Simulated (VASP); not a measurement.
Results of a VASP single-point calculation on Mg$_{2}$Sn (strained antifluorite)

POSCAR

```
Sn Mg
 1.0000000000000000
    -0.0968982723000000    3.3844350682000002    3.3844350682000002
     3.3844350682000002   -0.0968982723000000    3.3844350682000002
     3.3844350682000002    3.3844350682000002   -0.0968982723000000
 Sn  Mg
   1   2
Cartesian
 -0.0000000000000000 -0.0000000000000000 -0.0000000000000000
  1.6824047088464973  1.6824047088464973  1.6824047088464973
  4.9895671552535008  4.9895671552535008  4.9895671552535008
```

| Item | Value |
| --- | --- |
| gap between bands v and c | -0.14 eV (bands overlap: a metal) |
| least direct gap | 1.45 eV |

Band v is the last that the valence electrons fill when counted band by band, and c is the next. Levels in eV from the top of v:

```csv
point,v−1,v,c,c+1
Γ,-0.22,0.00,1.45,2.03
X,-2.40,-2.14,-0.14,0.40
K,-3.62,-2.06,0.32,3.01
L,-1.15,-1.15,0.49,2.09
W,-3.90,-2.82,2.64,2.92
```

Q: Which of these levels of theory gave these results?
A. LDA
B. PBEsol
C. HSE06
D. PBE0
E. PBE with spin–orbit coupling
F. PBE
G. r²SCAN

A: G.

The INCAR was:

```
NSW = 0
LCHARG = .FALSE.
LASPH = .TRUE.
METAGGA = R2SCAN
NBANDS = 16
IBRION = -1
ISMEAR = -1
ENCUT = 520
SIGMA = 0.02
LREAL = .FALSE.
NELM = 120
PREC = Accurate
ISIF = 2
EDIFF = 1E-7
ALGO = Normal
LWAVE = .FALSE.
```

Run time: the r2SCAN single point behind this (3 atoms in its input) took 98 s of wall time on one MPI rank of Intel Xeon Platinum 8488C. Command: `mpirun -np 1 vasp_std`. The host was shared with other jobs, which can slow a run.
